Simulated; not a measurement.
Method: DFT PBE, scalar-relativistic, plane waves, PAW. Settings: cutoff 420 eV, Γ-centred meshes spaced at most about 0.3 Å⁻¹, and about 0.25 Å⁻¹ or finer for metals (2π included), Gaussian smearing. No spin polarisation in the final relaxations.

These are static total energies at zero pressure. All come from trial cells, and lower structures may exist.

Question: These unrelaxed guesses for CaO are each relaxed within their symmetry. Order them by the energy at which they end, lowest first.
A.

```xyz
4
Lattice="-1.5711 1.5711 5.3165 1.5711 -1.5711 5.3165 1.5711 1.5711 -5.3165" Properties=species:S:1:pos:R:3 pbc="T T T"
Ca    0.0000    0.0000    5.7630
Ca    1.5711    0.0000    3.1048
O     0.0000    0.0000   10.1863
O     0.0000    1.5711    2.2116
```

B.

```xyz
6
Lattice="4.4984 0.0000 0.0000 0.0000 4.4984 0.0000 0.0000 0.0000 4.4984" Properties=species:S:1:pos:R:3 pbc="T T T"
Ca    0.0000    2.2492    0.0000
Ca    0.0000    0.0000    2.2492
Ca    2.2492    0.0000    0.0000
O     2.2492    0.0000    2.2492
O     2.2492    2.2492    0.0000
O     0.0000    2.2492    2.2492
```

C.

```xyz
2
Lattice="3.1683 0.0000 0.0000 -1.5841 2.7438 0.0000 0.0000 0.0000 3.0582" Properties=species:S:1:pos:R:3 pbc="T T T"
Ca    1.5841    0.9146    0.0000
O     0.0000    1.8292    1.5291
```

Answer: C (ends in P-6m2, tungsten carbide type, 0 meV/atom), A (ends in I4_1md, 43 meV/atom), B (ends in Pm-3m, 0.92 eV/atom).

A magnetic state wasn't ruled out in cells without spin, among them Pm-3m. With atoms moved at random, P-6m2 came back. Other cells relaxed within their symmetry can be saddle points. The part of the Crystallography Open Database at hand lists CaO in space group No. 225, which no cell shown has. Some structure types and database cells were kept out of the candidates from the start, so a known form may be missing.

Time and hardware: 3 of the runs behind this (PBE cell relaxation; inputs of 2 to 6 atoms) took 4.1 to 52 s of wall time each, on one thread of Arm Neoverse V1 or Arm Neoverse V2. Launch command of the longest: `dft run input.yaml --threads 1 --pin off --max-ram 2560MiB --backend cpu --events-out ev --progress --plain --runs-dir out`. The hosts were shared, so the times are rough. The program was a development build.
